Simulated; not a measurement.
**Structure search for Al5Cl**

Theory: DFT PBE, scalar-relativistic, plane waves, PAW. Settings: cutoff 420 eV, Γ-centred meshes spaced at most about 0.3 Å⁻¹, and about 0.25 Å⁻¹ or finer for metals (2π included), Gaussian smearing. No spin polarisation.

The zero of energy is the elements' standard structures at the same level (Cl₂ as a molecule); no fitted shifts are applied.

Temperature and zero-point effects are left out. The comparison covers the computed candidates alone.

Invented guesses were relaxed alike, and ends that match in structure were merged. ΔE counts from the first row. Coordination counts Al atoms around Cl (those within 1.25 times the shortest such distance or 1.15 times the sum of covalent radii, 1.27 where that leaves under three; a plus sign parts nearer from farther groups; the shortest distance is added where it exceeds 1.18 times the sum of covalent radii). The ends were matched against large subsets of the Crystallography Open Database and the Materials Project, so a missing match doesn't prove that a structure is unreported.

| # | reached from | type and space group | atoms | Å³/atom | coordination | ΔE (meV/atom) | gap on mesh (eV) | in databases |
| --- | --- | --- | --- | --- | --- | --- | --- | --- |
| 1 | Hf5Pb type (P4/mmm) | P4/mmm (No. 123) | 6 | 17.7 | Cl 8 from 3.0 Å | 0 | 0.00 | no match |
| 2 | MgAg5 type (P-62m) | P-62m (No. 189) | 6 | 18.0 | Cl 12 from 2.9 Å | 73 | 0.00 | no match |
| 3 | RbAu5 type (P6/mmm) | P6/mmm (No. 191) | 6 | 20.2 | Cl 6+12 from 3.2 Å | 123 | 0.00 | no match |
| 4 | LuCu5 type (F-43m) | F-43m (No. 216) | 6 | 19.4 | Cl 16 from 3.2 Å | 164 | 0.00 | no match |
| 5 | random cell | P-43m (No. 215) | 6 | 29.9 | Cl 4 | 956 | 0.00 | no match |

The lowest: Space group P4/mmm (No. 123), tetragonal, a = 3.007 Å, c = 11.743 Å. Al on a site of symmetry 4mm is surrounded by 12 Al at 2.83–3.01 Å; Al on a second site of symmetry 4mm is surrounded by 4 Al at 2.83 Å, 4 Cl at 2.98 Å and 4 Al at 3.01 Å; around Al on a site of symmetry 4/mmm lie 12 Al at 2.86–3.01 Å; around Cl lie 8 Al at 2.98 Å and 4 Cl at 3.01 Å. Its energy over the elements is +0.01 eV/atom. The formation energy is too near zero to say whether this cell lies below the elements. An observed structure of this formula, if there is one, may be missing.

```
Al Cl
1.0
     3.00737    0.00000    0.00000
     0.00000    3.00737    0.00000
     0.00000    0.00000   11.74300
Al Cl
5 1
Direct
  0.50000 0.50000 0.33719
  0.50000 0.50000 0.66281
  0.00000 0.00000 0.17837
  0.00000 0.00000 0.82163
  0.00000 0.00000 0.50000
  0.50000 0.50000 0.00000
```

The second: Space group P-62m (No. 189), hexagonal, a = 5.036 Å, c = 4.929 Å. Al on a site of symmetry -6 is surrounded by 9 Al at 2.91–2.96 Å and 3 Cl at 2.91 Å; Al on a site of symmetry m2m is surrounded by 10 Al at 2.84–3.05 Å and 2 Cl at 3.03 Å; Cl is surrounded by 12 Al at 2.91–3.03 Å. Counting Al atoms around Cl, the first has Cl 8 from 3.0 Å and the second has Cl 12 from 2.9 Å. Cells relaxed within their symmetry can be saddle points.

```
CELL_PARAMETERS angstrom
5.03603 0.00000 0.00000
-2.51801 4.36133 0.00000
0.00000 0.00000 4.92920
ATOMIC_POSITIONS crystal
Al 0.33333 0.66667 0.00000
Al 0.00000 0.64998 0.50000
Al 0.64998 0.00000 0.50000
Al 0.35002 0.35002 0.50000
Al 0.66667 0.33333 0.00000
Cl 0.00000 0.00000 0.00000
```

Some structure types and database cells were kept out of the candidates from the start, so a known form may be missing.
